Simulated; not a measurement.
Below is a relaxed structure of ZnNi. The cell was reached from a generator's guess, though it ends in a space group that the part of the Crystallography Open Database at hand lists for this formula.

These are results of an electronic-structure code, DFT PBE, scalar-relativistic, plane waves, PAW, not measurements. Cutoff 420 eV, Γ-centred mesh, Gaussian smearing, no spin polarisation.

```xyz
2
Lattice="2.7134 0.0000 0.0000 0.0000 2.7134 0.0000 0.0000 0.0000 3.2797" Properties=species:S:1:pos:R:3 pbc="T T T"
Zn    1.3567    1.3567    1.6399
Ni    0.0000    0.0000    0.0000
```

Energies over the elements count from the elements' standard structures at the same level, with no fitted energy shifts.

(1) Find its symmetry and describe it.

(2) How far does it lie from the elements in energy?

(3) Is it a metal?

(4) From what recipe could a structure generator have reached it?

Results:

(1) P4/mmm (No. 123), the CuAu (L1_0) type. Conventional cell: a = 2.713 Å, c = 3.280 Å. Zn has 8 Ni at 2.52 Å and 4 Zn at 2.71 Å; around Ni lie 8 Zn at 2.52 Å and 4 Ni at 2.71 Å.

(2) −0.25 eV/atom. It lies below the elements, which doesn't yet make it stable against other compounds or structures.

(3) Yes, bands cross the Fermi level on the 16×16×14 mesh.

(4) One such recipe: species swapped into a database cell of TiAl (P4/mmm, No. 123). Other recipes can lead to the same cell.

The last run used a 16×16×14 mesh (in the run's order of axes) for its 2-atom cell and Gaussian smearing of 0.10 eV. Trial moments died out on the coarse mesh, so the last step has no spin; another magnetic start might hold. A structure relaxed within its symmetry needn't be a true minimum.

Of two of the runs behind this (PBE cell relaxation; inputs of 2 atoms), the shorter needed 29 s of wall time and the longer 47 s, on one thread of Arm Neoverse V1. Launch command: `dft run input.yaml --threads 1 --pin off --max-ram 2560MiB --backend cpu --events-out ev --progress --plain --runs-dir out`. The hosts were shared, so the times are rough. The program was a development build.
